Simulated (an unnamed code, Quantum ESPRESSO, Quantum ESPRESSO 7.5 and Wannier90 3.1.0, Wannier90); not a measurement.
**armchair graphene ribbon, 8 dimer lines: Wannier functions and conductance**

How many channels does the wire offer, and does a small Wannier basis get them right? The wire: armchair graphene ribbon, 8 dimer lines.

Program: Quantum ESPRESSO 7.5 and Wannier90 3.1.0. Level of theory: plane-wave DFT, PBE, GBRV ultrasoft pseudopotentials (cross-check by the unnamed code with PAW datasets). Results are calculated unless marked as measured.

### 1. The structure

The cell holds 20 atoms: 16 C and 4 H. Cell: a = 18.496 Å, b = 9.000 Å, c = 4.260 Å, α = 90.0°, β = 90.0°, γ = 90.0°. It derives from C. Vacuum lies along a and b. The structure's axis is c.

### 2. Self-consistent run

scf.in reads:

```
&control
  prefix = 'scf'
  outdir = './out'
  pseudo_dir = './pseudo'
  calculation = 'scf'
  tprnfor = .true.
/
&system
  ibrav = 0
  nat = 20
  ntyp = 2
  ecutwfc = 34
  ecutrho = 170
  occupations = 'smearing'
  smearing = 'mv'
  degauss = 0.005
/
&electrons
  conv_thr = 1e-07
  mixing_beta = 0.4
  electron_maxstep = 120
  mixing_mode = 'local-TF'
/
ATOMIC_SPECIES
  C   12.0110  c_pbe_v1.2.uspp.F.UPF
  H   1.0080  h_pbe_v1.4.uspp.F.UPF
CELL_PARAMETERS angstrom
  18.49622789386740 0.00000000000000 0.00000000000000
  0.00000000000000 9.00000000000000 0.00000000000000
  0.00000000000000 0.00000000000000 4.26000000000000
ATOMIC_POSITIONS crystal
  C   -0.232704002000 0.000000000000 0.000000000000
  C   -0.099730287000 0.000000000000 0.000000000000
  C   0.033243429000 0.000000000000 0.000000000000
  C   0.166217144000 0.000000000000 0.000000000000
  H   0.283739689000 0.000000000000 0.038732394400
  H   -0.283739689000 0.000000000000 0.127934272300
  C   -0.166217144000 0.000000000000 0.166666666700
  C   -0.033243429000 0.000000000000 0.166666666700
  C   0.099730287000 0.000000000000 0.166666666700
  C   0.232704002000 0.000000000000 0.166666666700
  C   -0.166217144000 0.000000000000 0.500000000000
  C   -0.033243429000 0.000000000000 0.500000000000
  C   0.099730287000 0.000000000000 0.500000000000
  C   0.232704002000 0.000000000000 0.500000000000
  H   -0.283739689000 0.000000000000 0.538732394400
  H   0.283739689000 0.000000000000 0.627934272300
  C   -0.232704002000 0.000000000000 0.666666666700
  C   -0.099730287000 0.000000000000 0.666666666700
  C   0.033243429000 0.000000000000 0.666666666700
  C   0.166217144000 0.000000000000 0.666666666700
K_POINTS automatic
  1 1 16 0 0 0
```

Run with:

```sh
OMP_NUM_THREADS=1 mpirun -n 4 pw.x -nk 1 -in scf.in > scf.out
```

Output:

```text
Program PWSCF v.7.5 starts
[citation notice left out]

     Parallel version (MPI & OpenMP), running on       4 processor cores
     Number of MPI processes:                 4
     Threads/MPI process:                     1

     MPI processes distributed on     1 nodes
[...]
Current dimensions of program PWSCF are:
     Max number of different atomic species (ntypx) = 10
     Max number of k-points (npk) =  40000
     Max angular momentum in pseudopotentials (lmaxx) =  4
     Message from routine setup:
     using ibrav=0 with symmetry is DISCOURAGED, use correct ibrav instead

     R & G space division:  proc/nbgrp/npool/nimage =       4
     Subspace diagonalization in iterative solution of the eigenvalue problem:
     a serial algorithm will be used

     Parallelization info
     --------------------
     sticks:   dense  smooth     PW     G-vecs:    dense   smooth      PW
     Min        2014    1609    456                44809    32014    4845
     Max        2016    1611    458                44810    32015    4846
     Sum        8059    6439   1829               179239   128059   19383

     Using Slab Decomposition

     bravais-lattice index     =            0
     lattice parameter (alat)  =      34.9528  a.u.
     unit-cell volume          =    4785.5502 (a.u.)^3
     number of atoms/cell      =           20
     number of atomic types    =            2
     number of electrons       =        68.00
     number of Kohn-Sham states=           41
     kinetic-energy cutoff     =      34.0000  Ry
     charge density cutoff     =     170.0000  Ry
     scf convergence threshold =      1.0E-07
     mixing beta               =       0.4000
     number of iterations used =            8  local-TF  mixing
     Exchange-correlation=  SLA  PW   PBX  PBC
                           (   1   4   3   4   0   0   0)

     celldm(1)=  34.952805  celldm(2)=   0.000000  celldm(3)=   0.000000
     celldm(4)=   0.000000  celldm(5)=   0.000000  celldm(6)=   0.000000

     crystal axes: (cart. coord. in units of alat)
               a(1) = (   1.000000   0.000000   0.000000 )
               a(2) = (   0.000000   0.486586   0.000000 )
               a(3) = (   0.000000   0.000000   0.230317 )

     reciprocal axes: (cart. coord. in units 2 pi/alat)
               b(1) = (  1.000000  0.000000  0.000000 )
               b(2) = (  0.000000  2.055136  0.000000 )
               b(3) = (  0.000000  0.000000  4.341838 )

     PseudoPot. # 1 for C  read from file:
     ./pseudo/c_pbe_v1.2.uspp.F.UPF
     Pseudo is Ultrasoft + core correction, Zval =  4.0
     Generated by new atomic code, or converted to UPF format
     Using radial grid of  721 points,  4 beta functions with:
                l(1) =   0
                l(2) =   0
                l(3) =   1
                l(4) =   1
     Q(r) pseudized with  8 coefficients,  rinner =    1.100   1.100   1.100

     PseudoPot. # 2 for H  read from file:
     ./pseudo/h_pbe_v1.4.uspp.F.UPF
     Pseudo is Ultrasoft, Zval =  1.0
     Generated by new atomic code, or converted to UPF format
     Using radial grid of  615 points,  2 beta functions with:
                l(1) =   0
                l(2) =   0
     Q(r) pseudized with  8 coefficients,  rinner =    0.700

     atomic species   valence    mass     pseudopotential
     C                 4.00    12.01100     C ( 1.00)
     H                 1.00     1.00800     H ( 1.00)

      8 Sym. Ops., with inversion, found ( 6 have fractional translation)

   Cartesian axes

     site n.     atom                  positions (alat units)
         1        C      tau(   1) = (  -0.2327040   0.0000000   0.0000000  )
         2        C      tau(   2) = (  -0.0997303   0.0000000   0.0000000  )
         3        C      tau(   3) = (   0.0332434   0.0000000   0.0000000  )
         4        C      tau(   4) = (   0.1662171   0.0000000   0.0000000  )
         5        H      tau(   5) = (   0.2837397   0.0000000   0.0089207  )
         6        H      tau(   6) = (  -0.2837397   0.0000000   0.0294655  )
         7        C      tau(   7) = (  -0.1662171   0.0000000   0.0383862  )
         8        C      tau(   8) = (  -0.0332434   0.0000000   0.0383862  )
         9        C      tau(   9) = (   0.0997303   0.0000000   0.0383862  )
        10        C      tau(  10) = (   0.2327040   0.0000000   0.0383862  )
        11        C      tau(  11) = (  -0.1662171   0.0000000   0.1151586  )
        12        C      tau(  12) = (  -0.0332434   0.0000000   0.1151586  )
        13        C      tau(  13) = (   0.0997303   0.0000000   0.1151586  )
        14        C      tau(  14) = (   0.2327040   0.0000000   0.1151586  )
        15        H      tau(  15) = (  -0.2837397   0.0000000   0.1240794  )
        16        H      tau(  16) = (   0.2837397   0.0000000   0.1446241  )
        17        C      tau(  17) = (  -0.2327040   0.0000000   0.1535448  )
        18        C      tau(  18) = (  -0.0997303   0.0000000   0.1535448  )
        19        C      tau(  19) = (   0.0332434   0.0000000   0.1535448  )
        20        C      tau(  20) = (   0.1662171   0.0000000   0.1535448  )

     number of k points=     9  Marzari-Vanderbilt smearing, width (Ry)=  0.0050
                       cart. coord. in units 2pi/alat
        k(    1) = (   0.0000000   0.0000000   0.0000000), wk =   0.1250000
        k(    2) = (   0.0000000   0.0000000   0.2713648), wk =   0.2500000
        k(    3) = (   0.0000000   0.0000000   0.5427297), wk =   0.2500000
        k(    4) = (   0.0000000   0.0000000   0.8140945), wk =   0.2500000
        k(    5) = (   0.0000000   0.0000000   1.0854594), wk =   0.2500000
        k(    6) = (   0.0000000   0.0000000   1.3568242), wk =   0.2500000
        k(    7) = (   0.0000000   0.0000000   1.6281891), wk =   0.2500000
        k(    8) = (   0.0000000   0.0000000   1.8995539), wk =   0.2500000
        k(    9) = (   0.0000000   0.0000000  -2.1709188), wk =   0.1250000

     Dense  grid:   179239 G-vectors     FFT dimensions: ( 150,  72,  36)

     Smooth grid:   128059 G-vectors     FFT dimensions: ( 135,  64,  30)

     Estimated max dynamical RAM per process >     121.75 MB

     Estimated total dynamical RAM >     487.00 MB

     Initial potential from superposition of free atoms

     starting charge      67.9993, renormalised to      68.0000

     negative rho (up, down):  5.607E-05 0.000E+00
     Starting wfcs are   68 randomized atomic wfcs

     total cpu time spent up to now is        3.5 secs

     per-process dynamical memory:    67.8 Mb

     Self-consistent Calculation

[...]
negative rho (up, down):  7.403E-03 0.000E+00

[...]
total energy              =    -188.46742854 Ry
     estimated scf accuracy    <       0.00009908 Ry

     iteration # 12     ecut=    34.00 Ry     beta= 0.40
[...]
Minimization algorithm failed to find Fermi energy: reverting to bisection
     Possible cause: smearing is larger than the electronic band-gap.

     negative rho (up, down):  2.833E-03 0.000E+00

[...]
total energy              =    -188.46736190 Ry
     estimated scf accuracy    <       0.00006144 Ry

     iteration # 13     ecut=    34.00 Ry     beta= 0.40
[...]
Minimization algorithm failed to find Fermi energy: reverting to bisection
     Possible cause: smearing is larger than the electronic band-gap.

     negative rho (up, down):  9.664E-04 0.000E+00

[...]
total energy              =    -188.46734826 Ry
     estimated scf accuracy    <       0.00001050 Ry

     iteration # 14     ecut=    34.00 Ry     beta= 0.40
[...]
Minimization algorithm failed to find Fermi energy: reverting to bisection
     Possible cause: smearing is larger than the electronic band-gap.

     negative rho (up, down):  1.061E-03 0.000E+00

[...]
total energy              =    -188.46734985 Ry
     estimated scf accuracy    <       0.00000072 Ry

     iteration # 15     ecut=    34.00 Ry     beta= 0.40
[...]
Minimization algorithm failed to find Fermi energy: reverting to bisection
     Possible cause: smearing is larger than the electronic band-gap.

     negative rho (up, down):  1.130E-03 0.000E+00

[...]
total energy              =    -188.46735034 Ry
     estimated scf accuracy    <       0.00000045 Ry

     iteration # 16     ecut=    34.00 Ry     beta= 0.40
[...]
Minimization algorithm failed to find Fermi energy: reverting to bisection
     Possible cause: smearing is larger than the electronic band-gap.

     negative rho (up, down):  1.061E-03 0.000E+00

[...]
total energy              =    -188.46735052 Ry
     estimated scf accuracy    <       0.00000020 Ry

     iteration # 17     ecut=    34.00 Ry     beta= 0.40
[...]
Minimization algorithm failed to find Fermi energy: reverting to bisection
     Possible cause: smearing is larger than the electronic band-gap.

     negative rho (up, down):  1.051E-03 0.000E+00

[...]
End of self-consistent calculation

          k = 0.0000 0.0000 0.0000 ( 16101 PWs)   bands (ev):

   -20.9234 -20.1912 -19.0631 -17.6047 -15.9202 -15.6825 -15.0309 -14.6916
   -14.3819 -14.1981 -14.0275 -12.7095 -11.9204 -11.3915 -11.1131 -10.7311
    -9.8209  -9.3425  -9.1694  -8.9971  -8.5080  -8.1811  -7.6406  -7.5461
    -6.9268  -6.1431  -5.9732  -5.3131  -5.0492  -4.9686  -3.6959  -3.4880
    -2.8461  -1.7513  -1.5173  -0.5271  -0.0213   0.2458   1.2079   1.6132
     1.6447

          k = 0.0000 0.0000 0.2714 ( 16073 PWs)   bands (ev):

   -20.9003 -20.1683 -19.0406 -17.5833 -16.0119 -15.9069 -15.3607 -14.6282
   -14.3173 -13.8983 -13.8527 -12.8825 -11.7785 -11.2905 -11.2642 -10.6057
    -9.7413  -9.4675  -9.0729  -8.9695  -8.4731  -8.1541  -7.6434  -7.5580
    -6.9015  -6.1220  -6.0474  -5.2930  -5.1013  -5.0210  -3.8494  -3.4925
    -3.0330  -2.1371  -1.1454  -0.3286   0.1630   0.2175   1.2391   1.6441
     1.6763

          k = 0.0000 0.0000 0.5427 ( 16041 PWs)   bands (ev):

   -20.8311 -20.0996 -18.9731 -17.5195 -16.5676 -15.9455 -15.8214 -15.0430
   -13.7463 -13.6599 -13.3219 -13.2070 -11.6688 -11.3430 -11.1029 -10.2688
    -9.7535  -9.5965  -8.8868  -8.8124  -8.3877  -8.0733  -7.8914  -7.3742
    -6.8257  -6.2533  -6.1015  -5.2656  -5.2333  -5.1712  -4.2379  -3.5118
    -3.4656  -2.6275  -0.6933   0.1274   0.1574   0.6423   1.3329   1.7367
     1.7712

          k = 0.0000 0.0000 0.8141 ( 16025 PWs)   bands (ev):

   -20.7157 -19.9853 -18.8610 -17.4152 -17.1311 -16.4640 -15.7905 -15.5090
   -13.6800 -13.5870 -12.9469 -12.6686 -12.0636 -10.8887 -10.8420 -10.1680
    -9.7353  -9.4460  -8.7493  -8.5077  -8.2641  -8.1866  -7.9389  -7.1970
    -6.7000  -6.5523  -6.1531  -5.5524  -5.4018  -5.1358  -4.7418  -3.9975
    -3.5428  -3.1239  -0.2513   0.0501   0.7253   1.2939   1.4888   1.8644
     1.9294

          k = 0.0000 0.0000 1.0855 ( 16023 PWs)   bands (ev):

   -20.5546 -19.8256 -18.7046 -17.6758 -17.2644 -16.9887 -15.9801 -15.7341
   -14.0545 -13.4377 -12.4717 -12.1909 -12.1206 -10.7787 -10.3258 -10.2578
    -9.2977  -9.2514  -8.6249  -8.5576  -8.1032  -8.0818  -7.7516  -7.1371
    -6.8738  -6.5251  -6.3197  -5.9545  -5.6909  -5.2844  -5.0026  -4.5443
    -3.6145  -3.6076  -0.0243   0.1817   1.3457   1.5479   1.7065   2.0353
     2.1510

          k = 0.0000 0.0000 1.3568 ( 16037 PWs)   bands (ev):

   -20.3478 -19.6210 -18.5049 -18.1805 -17.4825 -17.0835 -16.4333 -15.7276
   -14.3212 -13.3490 -12.7734 -11.6820 -11.4226 -11.0251  -9.9888  -9.6559
    -9.2843  -8.7977  -8.7723  -8.3124  -7.9124  -7.8287  -7.5121  -7.4188
    -7.0125  -6.6075  -6.4407  -6.3024  -6.0179  -5.8246  -5.0795  -4.8393
    -4.0906  -3.7106  -0.0490   0.6104   1.2125   1.9718   1.9848   2.4356
     2.8172

[...]
the Fermi energy is    -1.6886 ev

!    total energy              =    -188.46735058 Ry
     estimated scf accuracy    <       0.00000003 Ry
     smearing contrib. (-TS)   =       0.00005094 Ry
     internal energy E=F+TS    =    -188.46740152 Ry

     The total energy is F=E-TS. E is the sum of the following terms:
     one-electron contribution =   -1033.71139975 Ry
     hartree contribution      =     529.03311520 Ry
     xc contribution           =     -60.87082751 Ry
     ewald contribution        =     377.08171054 Ry

     convergence has been achieved in  17 iterations

     negative rho (up, down):  1.051E-03 0.000E+00

     Forces acting on atoms (cartesian axes, Ry/au):

     atom    1 type  1   force =     0.01555492    0.00000000   -0.08598859
     atom    2 type  1   force =    -0.00837386    0.00000000   -0.00056347
     atom    3 type  1   force =    -0.00261424    0.00000000   -0.00750859
     atom    4 type  1   force =     0.01608781    0.00000000    0.01693711
     atom    5 type  2   force =     0.00146394    0.00000000    0.00884459
     atom    6 type  2   force =    -0.00146394    0.00000000   -0.00884459
     atom    7 type  1   force =    -0.01608781   -0.00000000   -0.01693711
     atom    8 type  1   force =     0.00261424    0.00000000    0.00750859
     atom    9 type  1   force =     0.00837386    0.00000000    0.00056347
     atom   10 type  1   force =    -0.01555492    0.00000000    0.08598859
     atom   11 type  1   force =    -0.01608781    0.00000000    0.01693711
     atom   12 type  1   force =     0.00261424   -0.00000000   -0.00750859
     atom   13 type  1   force =     0.00837386   -0.00000000   -0.00056347
     atom   14 type  1   force =    -0.01555492    0.00000000   -0.08598859
     atom   15 type  2   force =    -0.00146394    0.00000000    0.00884459
     atom   16 type  2   force =     0.00146394    0.00000000   -0.00884459
     atom   17 type  1   force =     0.01555492    0.00000000    0.08598859
     atom   18 type  1   force =    -0.00837386    0.00000000    0.00056347
     atom   19 type  1   force =    -0.00261424    0.00000000    0.00750859
     atom   20 type  1   force =     0.01608781    0.00000000   -0.01693711

     Total force =     0.183256     Total SCF correction =     0.000271

[...]
=------------------------------------------------------------------------------=
   JOB DONE.
=------------------------------------------------------------------------------=
```

It took 66 s on 4 MPI ranks of AMD EPYC 7R43, shared host; peak memory 0.59 GiB.

Numbers from this step:

```
free energy  : -2564.2289 eV
Fermi energy : -1.689 eV
```

The program's own clock; routines nest. Time by routine:

| routine | wall time (s) | calls |
| --- | --- | --- |
| PWSCF | 65.12 | 1 |
| electrons | 60.82 | 1 |
| c_bands | 47.46 | 17 |
| cegterg | 45.55 | 153 |
| h_psi | 32.44 | 922 |
| fftw | 26.77 | 39433 |
| vloc_psi | 24.87 | 922 |
| sum_band | 7.61 | 17 |
| calbec | 5.72 | 1111 |
| h_psi:calbec | 4.19 | 922 |
| mix_rho | 4.02 | 17 |
| init_run | 3.39 | 1 |
| add_vuspsi | 3.18 | 922 |
| s_psi | 3 | 922 |

The run needed 17 iterations to bring the estimated error under 1e-07 Ry; the largest force on any atom, held or free, is 2.25 eV/Å.

[end of part 1 of 6]

[Logs are printed without paths, hosts, clocks, repeated set-up lines and the standing remarks that a program may print on its own settings, such as how far it seeks lower states.]

[Hosts, paths, dates, database ids (printed as entryN), source tags and the programs' standing remarks are cut or masked in the printed files.]

[Maps of the electrostatic potential energy from the unnamed code leave out the sawtooth potential of an applied field or a dipole correction, so their vacuum need not be flat; planar profiles and work functions include it.]
